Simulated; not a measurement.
Ordered cells of (Ga,In)P on the zincblende lattice and the end members GaP and InP in the same lattice type (20.24 and 25.77 Å³ an atom), all relaxed with r2SCAN; x is the share of In. All cells are spin-unpolarised, without nuclear motion, and some may be hypothetical.

- InGa3P4 (Cm, 8 atoms): space group Cm (No. 8), monoclinic; a = 13.050 Å, b = 3.930 Å, c = 6.826 Å, β = 99.9° in the conventional setting, 21.55 Å³ an atom. Ga is surrounded by 4 P at 2.36–2.40 Å; Ga is surrounded by 4 P at 2.35–2.40 Å; Ga is surrounded by 4 P at 2.33–2.38 Å; In is surrounded by 4 P at 2.50–2.54 Å; P is surrounded by 3 Ga at 2.39 Å and 1 In at 2.54 Å; P is surrounded by 4 Ga at 2.38–2.40 Å; P is surrounded by 3 Ga at 2.36–2.37 Å and 1 In at 2.52 Å; P is surrounded by 2 Ga at 2.33–2.35 Å and 2 In at 2.50 Å.
- InGa3P4 (P-4m2, 8 atoms): it is tetragonal, P-4m2 (No. 115); conventional cell a = 3.927 Å, c = 11.177 Å, 21.55 Å³ an atom. Around Ga lie 4 P at 2.37–2.38 Å; around P lie 4 Ga at 2.38 Å; around Ga lie 4 P at 2.38 Å; around P lie 2 Ga at 2.37 Å and 2 In at 2.52 Å; around In lie 4 P at 2.52 Å.
- InGaP2 (R3m, 4 atoms): it is trigonal, R3m (No. 160); a = 4.015 Å, c = 19.755 Å in the conventional setting, 22.98 Å³ an atom. Ga has 4 P at 2.35–2.43 Å; In has 4 P at 2.50–2.55 Å; P has 3 Ga at 2.43 Å and 1 In at 2.55 Å; P has 1 Ga at 2.35 Å and 3 In at 2.50 Å.
- InGaP2 (I-42d, 8 atoms): the symmetry is I-42d (No. 122, tetragonal); a = 5.691 Å, c = 11.284 Å in the conventional setting, 22.84 Å³ an atom. Ga is surrounded by 4 P at 2.37 Å; P is surrounded by 2 Ga at 2.37 Å and 2 In at 2.55 Å; In is surrounded by 4 P at 2.55 Å.
- In3GaP4 (Cm, 8 atoms): space group Cm (No. 8), monoclinic; a = 13.587 Å, b = 4.092 Å, c = 7.103 Å, β = 99.9° in the conventional setting, 24.31 Å³ an atom. Ga has 4 P at 2.37–2.43 Å; In has 4 P at 2.55–2.59 Å; In has 4 P at 2.52–2.56 Å; In has 4 P at 2.53–2.56 Å; P has 2 Ga at 2.43 Å and 2 In at 2.56–2.59 Å; P has 1 Ga at 2.39 Å and 3 In at 2.56 Å; P has 1 Ga at 2.37 Å and 3 In at 2.53–2.54 Å; P has 4 In at 2.52–2.55 Å.
- In3GaP4 (I-42m, 8 atoms): space group I-42m (No. 121), tetragonal; conventional cell a = 5.794 Å, c = 11.568 Å, 24.27 Å³ an atom. Ga has 4 P at 2.38 Å; P has 1 Ga at 2.38 Å and 3 In at 2.55–2.57 Å; In has 4 P at 2.55 Å; In has 4 P at 2.57 Å.

(1) How far does each cell lie from the end members in energy and in volume?

## Answers

(1)
```csv
cell,x,energy above the end members (meV/atom),volume against the straight line (%)
"InGa3P4 (Cm, 8 atoms)",0.250,+21,-0.3
"InGa3P4 (P-4m2, 8 atoms)",0.250,+22,-0.4
"InGaP2 (R3m, 4 atoms)",0.500,+41,-0.1
"InGaP2 (I-42d, 8 atoms)",0.500,+11,-0.7
"In3GaP4 (Cm, 8 atoms)",0.750,+20,-0.3
"In3GaP4 (I-42m, 8 atoms)",0.750,+11,-0.5
```
The energies are static r2SCAN values for these orderings, counted from the weighted end members.

Timing: 32 timed runs behind this (inputs of 2 to 8 atoms) took 1.1 s to 1.8 min of wall time each (median 17 s), on 2 to 4 threads of various AMD EPYC, Arm Neoverse and Intel Xeon processors. For example: r2SCAN single point (8 runs), 1.5 to 50 s each; r2SCAN relaxation (8 runs), 4.2 s to 1.8 min each. Launch command of the longest: `dft run input.yaml --threads 2 --pin off --max-ram 29491MiB --backend cpu --events-out ev --progress --plain --runs-dir out`. The times give a sense of scale, and aren't a controlled comparison. The hosts were shared with other jobs. The program was a development build.
